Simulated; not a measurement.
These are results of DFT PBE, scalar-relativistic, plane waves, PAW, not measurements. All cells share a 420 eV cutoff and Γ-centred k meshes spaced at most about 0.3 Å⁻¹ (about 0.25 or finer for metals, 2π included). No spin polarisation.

Temperature and zero-point effects are left out.

Two forms of La2SiF2 were relaxed alike.

1.

Space group I4/mmm (No. 139). a = 3.886 Å, b = 3.886 Å, c = 13.529 Å, α = 90.00°, β = 90.00°, γ = 90.00°
```
atom  site  symmetry       x       y       z
  La    4e       4mm  0.0000  0.0000  0.3731
  Si    2a     4/mmm  0.0000  0.0000  0.0000
   F    4d      -4m2  0.5000  0.0000  0.2500
```

2.

Space group P4/mmm (No. 123). a = 6.099 Å, b = 6.099 Å, c = 4.599 Å, α = 90.00°, β = 90.00°, γ = 90.00°
```json
{"atom": "La", "site": "2e", "symmetry": "mmm.", "x": "0.5000", "y": "0.0000", "z": "0.5000"}
{"atom": "Si", "site": "1b", "symmetry": "4/mmm", "x": "0.0000", "y": "0.0000", "z": "0.5000"}
{"atom": "F", "site": "2f", "symmetry": "mmm.", "x": "0.5000", "y": "0.0000", "z": "0.0000"}
```

Question: Which is lower in energy, and by how much?

Answer: Cell 1 is lower, by 0.63 eV/atom. Cell 1 has space group I4/mmm (No. 139), 20.4 Å³/atom and no gap on its mesh; cell 2 has space group P4/mmm (No. 123), 34.2 Å³/atom and no gap. The shortest distance is 2.56 Å (La–F) in cell 1 and 2.30 Å (La–F) in cell 2. The denser one is the lower, and pressure would at first widen the difference. In cell 1, around La lie 4 F at 2.56 Å and 4 Si at 3.24 Å; Si is surrounded by 8 La at 3.24 Å; F has 4 La at 2.56 Å and 4 F at 2.75 Å. In cell 2, around La lie 2 F at 2.30 Å and 2 Si at 3.05 Å; around Si lie 4 La at 3.05 Å; F has 2 La at 2.30 Å. Both come from invented guesses.

Cells relaxed within their symmetry can be saddle points.
